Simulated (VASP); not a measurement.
## B9N11: single point with PBE+D3(BJ)

B9N11, a slab with vacuum:

```
B N
1.0
     7.53000    0.00000    0.00000
    -3.76500    6.52117    0.00000
     0.00000    0.00000   11.00000
B N
9 11
Direct
  0.00063 0.00076 0.07996
  0.00064 0.33411 0.07898
  0.00062 0.66742 0.07996
  0.33397 0.00076 0.08014
  0.33398 0.33413 0.07907
  0.33395 0.66738 0.07919
  0.66730 0.00076 0.08009
  0.66731 0.33411 0.07997
  0.66729 0.66741 0.08001
  0.22289 0.11192 0.07988
  0.22285 0.44521 0.07839
  0.22288 0.77851 0.07995
  0.55618 0.11186 0.08024
  0.55615 0.44518 0.07966
  0.55613 0.77850 0.07989
  0.88955 0.11193 0.07972
  0.88955 0.44518 0.07961
  0.88951 0.77853 0.08033
  0.11674 0.38384 0.38682
  0.28349 0.44347 0.38542
```

The cell was built by a generator and needn't be a form met in nature.

* Program: VASP 6.6.1
* Task: single point
* Functional: PBE
* Dispersion: D3(BJ)
* Potentials or basis: VASP PAW PBE potentials, release 64 (B, N)
* Cutoff: 520 eV
* k mesh: 2 × 2 × 1
* Occupations: fermi-dirac, width 0.02 eV
* Spin: no spin polarisation

| Property | Result |
| --- | --- |
| Largest force | 1.743 eV/Å |
| Band gap on the k mesh | 3.76 eV, indirect (least direct gap 3.79 eV) |
| Dispersion energy per atom | -0.076 eV |

Forces in eV/Å, atoms in the order of the input:
```
B   -0.004 -0.001  0.001
B   -0.009  0.001  0.013
B    0.001 -0.008  0.001
B    0.014  0.005  0.000
B    0.012  0.005  0.011
B    0.005  0.010  0.008
B   -0.011  0.001  0.002
B   -0.002 -0.006  0.004
B   -0.007 -0.008  0.002
N   -0.011 -0.007 -0.001
N    0.002 -0.005 -0.020
N   -0.013  0.000 -0.002
N    0.001  0.001 -0.009
N    0.005  0.005 -0.003
N    0.011  0.004 -0.004
N    0.009 -0.010 -0.002
N   -0.005  0.010 -0.002
N    0.004  0.005 -0.008
N   -1.630 -0.617  0.031
N    1.629  0.614 -0.020
```

Levels at points of the mesh, in eV from the valence-band top:
```csv
k point,band 38,band 39,band 40,band 41,band 42,band 43,band 44,band 45
"(0.00, 0.00, 0.00)",-1.35,-1.35,0.00,0.00,3.79,3.81,4.65,4.67
"(0.50, 0.00, 0.00)",-1.06,-1.06,-1.06,-0.90,3.76,3.83,4.82,5.43
"(0.00, 0.50, 0.00)",-1.06,-1.06,-1.06,-0.90,3.79,3.82,4.79,5.40
"(0.50, 0.50, 0.00)",-1.06,-1.06,-1.06,-0.90,3.78,3.80,4.80,5.41
```

Wall time 3.2 min on 1 thread of Intel(R) Xeon(R) 6975P-C (Granite Rapids) (shared host), peak memory 0.58 GiB.

Caveat: the k mesh is coarse (spacing up to 0.48 Å⁻¹), so the values aren't converged; the standard files for N, O and F lose accuracy on very short bonds. As with any semilocal functional, this PBE gap is likely too small.
